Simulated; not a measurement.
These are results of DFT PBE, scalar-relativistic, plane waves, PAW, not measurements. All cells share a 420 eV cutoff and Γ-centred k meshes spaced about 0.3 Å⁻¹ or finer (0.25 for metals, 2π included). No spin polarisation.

All energies are static (0 K, no zero-point motion).

Two forms of Li6ZrN were relaxed alike.

A. Space group P4/nmm (No. 129), tetragonal, a = 3.217 Å, c = 27.755 Å. Around Li on its first site lie 12 Li at 2.93–3.22 Å; Li on its second site has 8 Li at 2.99–3.01 Å and 4 Li at 3.22 Å; Li on its third site is surrounded by 1 N at 2.03 Å, 4 Li at 2.93 Å, 4 Zr at 3.05 Å and 4 Li at 3.22 Å; Zr is surrounded by 5 N at 2.22–2.27 Å, 4 Li at 3.05 Å and 8 Zr at 3.18–3.22 Å; N is surrounded by 1 Li at 2.03 Å and 5 Zr at 2.22–2.27 Å; 3 more sites not described.

B. Space group I4/mmm (No. 139), tetragonal, a = 3.159 Å, c = 27.982 Å. Li on its first site is surrounded by 1 N at 2.07 Å, 4 Li at 2.90 Å, 4 Zr at 3.05 Å and 4 Li at 3.16 Å; Li on its second site has 12 Li at 3.03–3.16 Å; Li on its third site has 12 Li at 2.90–3.16 Å; Zr is surrounded by 4 N at 2.23 Å, 8 Li at 3.05 Å and 4 Zr at 3.16 Å; around N lie 2 Li at 2.07 Å and 4 Zr at 2.23 Å.

Question: Which would you expect to be lower, and how large is the difference?

Answer: A is lower, by 54 meV/atom. A has space group P4/nmm (No. 129), 18.0 Å³/atom and no gap on its mesh; B has space group I4/mmm (No. 139), 17.5 Å³/atom and no gap. Counting Li or Zr atoms around N (for each partner element, those within 1.25 times its shortest distance or 1.15 times the sum of covalent radii, where it is the nearest in units of that sum or under 1.3; a plus sign parts groups by distance over the sum of covalent radii), A has N 6 and B has N 4+2. Both come from trial cells of a structure search.

Trial moments fell under 0.15 μB along the way in P4/nmm and I4/mmm; another start might hold them. With atoms moved at random, A came back. B had no clear such test and can be a saddle point.

Wall-clock times with 8 to 16 atoms in the input, where recorded: PBE single point (2 runs), 42 to 49 s each; PBE cell relaxation (2 runs), 4.2 to 6.3 min each. They ran on one thread of Intel Xeon Platinum 8259CL (Skylake/Cascade Lake). Launch command: `dft run input.yaml --threads 1 --pin off --max-ram 2560MiB --backend cpu --events-out ev --progress --plain --runs-dir out`. This isn't a like-for-like benchmark. The hosts were shared with other jobs. The program was a development build.
